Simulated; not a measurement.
**Strain and the gap of CaSe (wurtzite)**

Wurtzite CaSe (it has left that coordination), relaxed with r2SCAN in a PAW code. Space group P6_3/mmc (No. 194), hexagonal; a = 5.006 Å, c = 5.876 Å in the conventional setting, 31.87 Å³ an atom. Ca is surrounded by 5 Se at 2.89–2.94 Å; Se is surrounded by 5 Ca at 2.89–2.94 Å. The cell started from the wurtzite prototype, but the relaxation took it to the higher symmetry P6_3/mmc (No. 194), so the name no longer describes it.

The axes x, y and z are those of this cell:
```
Ca Se
1.0
     5.00560    0.00000    0.00000
    -2.50280    4.33497    0.00000
     0.00000    0.00000    5.87573
Ca Se
2 2
Direct
  0.33333 0.66667 0.93750
  0.66667 0.33333 0.43750
  0.33333 0.66667 0.43750
  0.66667 0.33333 0.93750
```

Unstrained: The PBE gap is indirect, 2.453 eV (Γ to K), below the direct gap of 2.576 eV at Γ. The r2SCAN gap is indirect, 2.894 eV (Γ to K), below the direct gap of 3.052 eV at Γ. Meshes: PBE 6×6×4, r2SCAN 6×6×4. Strains are changes of length per length, and xy shears are angles. After each strain the atoms were relaxed again with r2SCAN within the symmetry that the strain leaves, so tilts or polar shifts that break it weren't tested; points keep the names that they have in the unstrained zone. No spin polarisation and no zero-point or thermal motion; the cell was built from a prototype and may be hypothetical.

Changes of the least gap in eV (an overlap counts as a negative gap):
```csv
strain,volume change (%),space group,PBE,r2SCAN,"energy rise, r2SCAN (meV/atom)"
"xy shear, engineering strain (angle) -2.11 %",0.0,P2_1/m,+0.001,+0.001,0.1
```

Xy shear, engineering strain (angle) -2.11 %. r2SCAN: the gap goes from 2.894 to 2.895 eV (+0.001 eV). Stress change with r2SCAN, compression positive: xx -0.02, yy 0.00, zz -0.01, xy +0.06 GPa.

The runs are scalar-relativistic, without spin-orbit coupling.

Wall time of the runs with 4 atoms in the input: PBE single point (2 runs), 3.4 to 12 s each; r2SCAN single point (2 runs), 7.8 to 26 s each. They ran on 2 to 4 threads (processor not recorded). Launch command of the longest: `dft run input.yaml --threads 2 --pin off --max-ram 2211MiB --backend cpu --events-out ev --progress --plain --runs-dir out`. Each time covers all that its run computed. The program was a development build.
